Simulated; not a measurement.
The calculation used DFT PBE, scalar-relativistic, plane waves, PAW. Each cell gets a short relaxation within its symmetry: 420 eV, a coarse mesh through Γ, smearing of 0.15 eV, at most 16 steps to 0.08 eV/Å and 0.8 GPa. No spin polarisation. Energies are free energies per atom, good to about 0.1 eV/atom between metallic cells, end volumes are rough, and groups of ends are read at 0.1 Å.

Two trial cells of Mg₂ZnTeS₂, not yet relaxed:

A.

```xyz
6
Lattice="2.1137 1.2203 9.0634 -2.1137 1.2203 9.0634 0.0000 -2.4407 9.0634" Properties=species:S:1:pos:R:3 pbc="T T T"
Mg    0.0000    0.0000    6.7387
Mg    0.0000    0.0000   20.4515
Zn    0.0000    0.0000   13.5951
Te    0.0000    0.0000    0.0000
S     0.0000    0.0000   12.2199
S     0.0000    0.0000   14.9703
```

B.

```xyz
6
Lattice="2.9987 -4.1412 0.0000 2.9987 4.1412 0.0000 0.0000 0.0000 6.1664" Properties=species:S:1:pos:R:3 pbc="T T T"
Mg    2.9987    0.0000    0.0000
Mg    0.0000    0.0000    3.0832
Zn    2.9987    0.0000    3.0832
Te    0.0000    0.0000    0.0000
S     2.9987    2.2918    3.0832
S     2.9987   -2.2918    3.0832
```

Question: Which is lower as given, and which after relaxing?

Answer: As given, B is lower by 4.03 eV/atom. Relaxed, A is lower by 0.65 eV/atom, so the order turns round. A goes from R-3m at 23.4 Å³/atom to R-3m at 25.2 Å³/atom and gains 5.45 eV/atom. B goes from Cmmm at 25.5 Å³/atom to Cmmm at 26.8 Å³/atom and gains 0.77 eV/atom. The closest pair in A goes from Zn–S at 1.38 Å to Zn–S at 2.14 Å. The closest pair in B goes from Mg–S at 1.85 Å to Zn–S at 2.08 Å. At the end: counting S or Te atoms around Mg and Zn (for each partner element, those within 1.25 times its shortest distance or 1.15 times the sum of covalent radii, where it is the nearest in units of that sum or under 1.3; a slash parts the counts of unlike sites), A has Mg 6, Zn 2 and B has Mg 2/4, Zn 2. The lowest end among all the guesses of this search lies 0.24 eV/atom under the better of the two.

These runs have no spin–orbit coupling, which can matter for Te.

Of two of the runs behind this (PBE cell relaxation; inputs of 6 atoms), the shorter took 21 s of wall time and the longer 22 s, on one thread of Intel Xeon 6975P-C (Granite Rapids). Launch command: `dft run input.yaml --threads 1 --pin off --max-ram 2560MiB --backend cpu --events-out ev --progress --plain --runs-dir out`. The hosts were shared, and the program was a development build.
